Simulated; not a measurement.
# Levels of theory on ThPb3 (AuCu3-type start)

The compound was started in one structure type and brought to zero pressure at each level (plane-wave PAW code unnamed, Gaussian smearing of 0.05 eV, scalar-relativistic unless SOC, spin–orbit coupling, is named; HSE06 only scales a shape relaxed with PBE on its coarser mesh).

Whether the compound forms in this structure isn't claimed.

The cell at r²SCAN (neighbours within 15 % of each site's shortest distance, so a longer bond may be listed from one end only): The structure is cubic, space group Pm-3m (No. 221). Conventional cell: a = 4.894 Å, b = 4.894 Å, c = 4.894 Å, α = 90.00°, β = 90.00°, γ = 90.00°. Th (site symmetry m-3m) is surrounded by 12 Pb at 3.46 Å. Pb (site symmetry 4/mmm) is surrounded by 4 Th at 3.46 Å and 8 Pb at 3.46 Å.

| level | cutoff (eV) | k-mesh | final group | a (Å) | V (Å³/atom) | gap (eV) | B0 (GPa) | E_f (eV/atom) |
| --- | --- | --- | --- | --- | --- | --- | --- | --- |
| r²SCAN | 500 | 8×8×8 | Pm-3m | 4.894 | 29.31 | metal | 64 | -0.31 |

Problem. Predict the results of HSE06 (420 eV, 4×4×4 mesh).

Solution. final group Pm-3m, a (Å) 4.896, V (Å³/atom) 29.34, gap (eV) metal.

Volumes against r²SCAN: HSE06 +0.1 %. For a metal the mesh of the hybrid run is coarse.

Spin–orbit coupling is left out, which matters for the heaviest elements here. The PAW datasets are PBE ones. E_f is the formation energy from the elements run alike, at 0 K, without zero-point energy; it is good to about 0.01 eV/atom as a calculation.

All runs used the PAW datasets of the set soft_2.

Wall-clock times with 4 atoms in the input, where recorded: r2SCAN single point (6 runs), 4.9 to 23 s each on 4 threads of Arm Neoverse V2; HSE06 single point, 3.3 min on 4 threads of Arm Neoverse V1. Launch command of the longest: `dft run input.yaml --threads 4 --pin off --max-ram 8192MiB --backend cpu --events-out ev --progress --plain --runs-dir out`. Each time covers all that its run computed. The hosts were shared with other jobs. The program was a development build.
